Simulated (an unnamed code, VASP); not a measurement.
# Two plane-wave programs on BeC2

```
CELL_PARAMETERS angstrom
-1.80496 1.80496 2.33390
1.80496 -1.80496 2.33390
1.80496 1.80496 -2.33390
ATOMIC_POSITIONS crystal
Be 0.00000 0.00000 0.00000
C 0.63398 0.63398 0.00000
C 0.36602 0.36602 0.00000
```

The cell comes from a database or a generator and needn't be the stable form of this composition.

Alike in both runs: functional PBEsol; k mesh 10 × 10 × 10; occupations gaussian, width 0.02 eV; no spin polarisation.

The unnamed code relaxed the structure, and its values are those at the end. VASP's run is a single point on that final structure, the one shown.

```csv
,VASP,unnamed code
version,VASP 6.6.1,unnamed code
potentials or method,"VASP PAW PBE potentials, release 64 (Be, C)","scalar-relativistic, plane waves, PAW"
plane-wave cutoff (eV),520,420
valence electrons in the cell,10,10
```

```csv
,VASP,unnamed code,unnamed code less VASP
gap on the k mesh at the Fermi level (eV),2.14,2.14,+0.002
least direct gap on the mesh (eV),2.80,2.79,-0.008
pressure (GPa),0.3,0.0,-0.33
rms of the force components (eV/Å),0.061,0.001,-0.0601
```

The functional is the same, so the differences come from potentials, cutoffs and numerics.

Caveats: the standard files for N, O and F lose accuracy on very short bonds; the PAW data sets were made with another functional, which shifts forces and pressure a little (VASP). A k mesh can miss the band edges.
